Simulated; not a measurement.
# Electric field gradients in Si3O

Method: DFT PBE, scalar-relativistic, plane waves, PAW. Settings: 420 eV plane-wave cutoff, Γ-centred 12×12×12 mesh, Fermi-Dirac smearing of 0.15 eV. No spin polarisation.

Equilibrium structure at this level:
```xyz
8
Lattice="2.7697 1.5991 3.8919 -2.7697 1.5991 3.8919 0.0000 -3.1981 3.8919" Properties=species:S:1:pos:R:3 pbc="T T T"
Si   -1.2705   -1.5991    4.8649
Si    2.0201   -0.3007    4.8649
Si   -0.7496    1.8998    4.8649
Si    1.2705    1.5991    6.8108
Si   -2.0201    0.3007    6.8108
Si    0.7496   -1.8998    6.8108
O     0.0000    0.0000    5.8378
O     0.0000    0.0000    0.0000
```

The cell was built by swapping an element in a database structure (itself possibly hypothetical) and relaxing; it need not be the stable form of this composition. In a metal these results depend on the k mesh and the smearing. Spin polarisation was left out, and a magnetic state may lie lower. A semilocal functional can close a gap that the real compound has.

**Question.** Give V_zz (10²¹ V/m²) and the asymmetry η at each distinct site.

**Answer.**
| atom | V_zz | η |
| --- | --- | --- |
| Si (atom 1) | 4.00 | 0.84 |
| O (atom 7) | -4.82 | 0.00 |

Cost: 1 run of about 0.59 core-minutes, on Arm Neoverse V1 (shared hosts).